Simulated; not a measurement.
TiO2 (1T monolayer), relaxed with r2SCAN: 10 runs in a PAW code, each a construction of maximally localised Wannier functions. In-plane lattice: a = 2.973 Å, b = 2.973 Å, γ = 120.0°; thickness between the outer nuclei 1.91 Å. Ti is surrounded by 6 O at 1.96 Å and 6 Ti at 2.97 Å; O is surrounded by 3 Ti at 1.96 Å. All values are calculated for a non-magnetic cell, which may be hypothetical.

```
Ti O
1.0
     2.97259    0.00000    0.00000
    -1.48629    2.57434    0.00000
     0.00000    0.00000   28.95891
Ti O
1 2
Direct
  0.00000 0.00000 0.31079
  0.33333 0.66667 0.34377
  0.66667 0.33333 0.27780
```
Two periodic directions, a and b.

Windows count from the top of the filled bands; a dash means that no such window was set (without an outer window there is no disentanglement). Rows marked drawn have settings drawn at random (some not listed).

| functional | SCF mesh | trial orbitals | functions | mesh | window (eV) | frozen (eV) | settings | Ω total (Å²) | Ω invariant (Å²) | largest spread (Å²) | least projectability | interpolation miss of the model's filled bands (eV, to the nearest computed level) |
| --- | --- | --- | --- | --- | --- | --- | --- | --- | --- | --- | --- | --- |
| PBE | 9×9×1 | O s, O p | 8 | 12×12×1 | – | – | chosen | 7.29 | 6.39 | 0.91 | 0.76 | 0.000 |
| PBE | 9×9×1 | Ti d, O p | 11 | 6×6×1 | – | – | chosen | 8.14 | 7.97 | 0.82 | 0.57 | 0.008 |
| r2SCAN | 9×9×1 | Ti d, O p | 11 | 6×6×1 | – | – | chosen | 7.91 | 7.76 | 0.77 | 0.57 | 0.009 |
| PBE+SOC | 9×9×1 | O s, O p | 16 | 6×6×1 | – | – | chosen | 14.13 | 12.29 | 0.88 | 0.76 | – |
| PBE+SOC | 9×9×1 | O p | 12 | 6×6×1 | – | – | chosen | 13.83 | 13.46 | 1.16 | 0.76 | – |
| PBE+SOC | 9×9×1 | Ti d, O p | 22 | 6×6×1 | – | – | chosen | 16.27 | 15.94 | 0.82 | 0.57 | – |
| PBE | 9×9×1 | O p (plain search) | 6 | 6×6×1 | – | – | drawn | 6.91 | 6.73 | 1.16 | 0.76 | 0.014 |

Task: Estimate from these rows what the further settings give.
```tsv
functional	SCF mesh	trial orbitals	functions	mesh	window (eV)	frozen (eV)	settings
r2SCAN	9×9×1	O s, O p	8	6×6×1	–	–	chosen
PBE	9×9×1	O s, O p	8	6×6×1	–	–	chosen
PBE	9×9×1	O p	6	6×6×1	–	–	chosen
```

Result:
```json
{"functional": "r2SCAN", "SCF mesh": "9×9×1", "trial orbitals": "O s, O p", "functions": "8", "mesh": "6×6×1", "window (eV)": "–", "frozen (eV)": "–", "settings": "chosen", "Ω total (Å²)": "6.86", "Ω invariant (Å²)": "5.97", "largest spread (Å²)": "0.86", "least projectability": "0.77", "interpolation miss of the model's filled bands (eV, to the nearest computed level)": "0.015"}
{"functional": "PBE", "SCF mesh": "9×9×1", "trial orbitals": "O s, O p", "functions": "8", "mesh": "6×6×1", "window (eV)": "–", "frozen (eV)": "–", "settings": "chosen", "Ω total (Å²)": "7.06", "Ω invariant (Å²)": "6.15", "largest spread (Å²)": "0.88", "least projectability": "0.76", "interpolation miss of the model's filled bands (eV, to the nearest computed level)": "0.017"}
{"functional": "PBE", "SCF mesh": "9×9×1", "trial orbitals": "O p", "functions": "6", "mesh": "6×6×1", "window (eV)": "–", "frozen (eV)": "–", "settings": "chosen", "Ω total (Å²)": "6.91", "Ω invariant (Å²)": "6.73", "largest spread (Å²)": "1.16", "least projectability": "0.76", "interpolation miss of the model's filled bands (eV, to the nearest computed level)": "0.019"}
```

For O s, O p with PBE the spread goes 7.06 Å² (6×6×1), 7.29 Å² (12×12×1): finite differences on a coarse mesh understate it.

Only the levels marked +SOC include spin-orbit coupling.

Cost: 10 timed runs behind this (inputs of 3 atoms) took 2.4 to 26 s of wall time each (median 4.7 s), on 4 threads of Arm Neoverse V2. Launch command: `dft run input.yaml --threads 4 --pin off --max-ram 5529MiB --backend cpu --events-out ev --progress --plain --runs-dir out`. The hosts were shared with other jobs. The program was a development build.
